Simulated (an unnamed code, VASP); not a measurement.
One calculation of BeH2, two programs

```
Be H
1.0
     5.16218    2.98038    2.21590
    -5.16218    2.98038    2.21590
     0.00000   -5.96077    2.21590
Be H
6 12
Cartesian
  -1.3717 -2.3759 3.3238
  -1.3717 2.3759 3.3238
  -2.7434 0.0000 3.3238
  1.3717 2.3759 3.3238
  1.3717 -2.3759 3.3238
  2.7434 0.0000 3.3238
  -2.0509 2.9804 2.2159
  -1.8184 -1.0498 3.1201
  0.0000 -2.0997 3.5276
  -1.5556 -3.2663 2.2159
  -1.8184 1.0498 3.5276
  0.0000 2.0997 3.1201
  3.6065 0.2860 2.2159
  -3.6065 0.2860 2.2159
  1.5556 -3.2663 2.2159
  2.0509 2.9804 2.2159
  1.8184 1.0498 3.5276
  1.8184 -1.0498 3.1201
```

Alike in both runs: functional PBE; k mesh 6 × 6 × 6; occupations gaussian, width 0.02 eV; no spin polarisation.

The unnamed code relaxed the structure, and its values are those at the end. VASP's run is a single point on that final structure, the one shown.

```csv
,VASP,unnamed code
version,VASP 6.6.1,unnamed code
potentials or method,"VASP PAW PBE potentials, release 64 (Be, H)","scalar-relativistic, plane waves, PAW"
plane-wave cutoff (eV),520,420
valence electrons in the cell,24,24
```

The unnamed code gave:

- gap on the k mesh at the Fermi level (eV): 5.22
- least direct gap on the mesh (eV): 5.45
- pressure (GPa): 0.0
- rms of the force components (eV/Å): 0.003

Question: What did VASP give for the same quantities?

Answer: gap on the k mesh at the Fermi level (eV): 5.22; least direct gap on the mesh (eV): 5.44; pressure (GPa): 0.0; rms of the force components (eV/Å): 0.003.

The functional is the same, so the differences come from potentials, cutoffs and numerics.

A k mesh can miss the band edges.

Time and hardware:

|  | unnamed code | VASP |
| --- | --- | --- |
| wall time | 22 s | not given |
| run on | 1 thread | 1 core |
| processor | Arm Neoverse V1 | Intel Xeon Platinum 8259CL (Skylake/Cascade Lake) |
| launch command | `dft run input.yaml --threads 1 --pin off --max-ram 2560MiB --backend cpu --events-out ev --progress --plain --runs-dir out` | `mpirun -np 1 vasp_std > vasp.out` |

Each run was timed once on a shared host, so it is rough. The unnamed code's time covers its whole relaxation, of 2 steps. The unnamed code was a development build.
